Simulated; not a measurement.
Level of theory: DFT PBE, scalar-relativistic, plane waves, PAW. All cells share a 420 eV cutoff and Γ-centred k meshes spaced at most about 0.3 Å⁻¹ (about 0.25 or finer for metals, 2π included). No spin polarisation.

All energies are static (0 K, no zero-point motion).

Compare these two cells of Si4Sn, each relaxed at this level.

A.

```xyz
5
Lattice="1.8827 1.0870 7.7760 -1.8827 1.0870 7.7760 0.0000 -2.1740 7.7760" Properties=species:S:1:pos:R:3 pbc="T T T"
Si    0.0000    0.0000    9.7334
Si    0.0000    0.0000   13.5945
Si    0.0000    0.0000    4.7563
Si    0.0000    0.0000   18.5716
Sn    0.0000    0.0000    0.0000
```

B.

```xyz
10
Lattice="3.7064 0.0000 0.0000 -1.8532 3.2098 0.0000 0.0000 0.0000 16.7812" Properties=species:S:1:pos:R:3 pbc="T T T"
Si    1.8532    1.0699   15.8150
Si    1.8532    1.0699    2.0063
Si    1.8532    1.0699    6.3843
Si    1.8532    1.0699    9.3568
Si    0.0000    2.1399   14.7749
Si    0.0000    2.1399    0.9662
Si    0.0000    2.1399    7.4244
Si    0.0000    2.1399   10.3968
Sn    1.8532    1.0699   12.5859
Sn    0.0000    2.1399    4.1953
```

**Question.** Which is lower in energy, and by how much?

**Answer.** A is lower, by 27 meV/atom. A has space group R-3m (No. 166), 19.1 Å³/atom and no gap on its mesh; B has space group P6_3/mmc (No. 194), 20.0 Å³/atom and no gap. Counting Si atoms around Sn (those within 1.25 times the shortest such distance or 1.15 times the sum of covalent radii; the shortest distance is added where it is long for a bond), A has Sn 6 and B has Sn 8 from 3.1 Å. Even the lower one lies +0.32 eV/atom against the reference forms of the elements (uncorrected), so neither is stable at this level. Both come from invented guesses. Shaken at random and relaxed again, A falls into a cell with space group R-3m (No. 166), 121 meV/atom lower and the lowest form computed, so it is a saddle point or a shallow minimum.

For metals, differences of a few meV/atom aren't resolved. Weakly bound directions are ill-defined at this level, which has no dispersion term (P6_3/mmc), and this can change margins and order among such cells. Cells without such a test can be saddle points. Some types were kept out of the candidates beforehand, so the set may lack a known form.
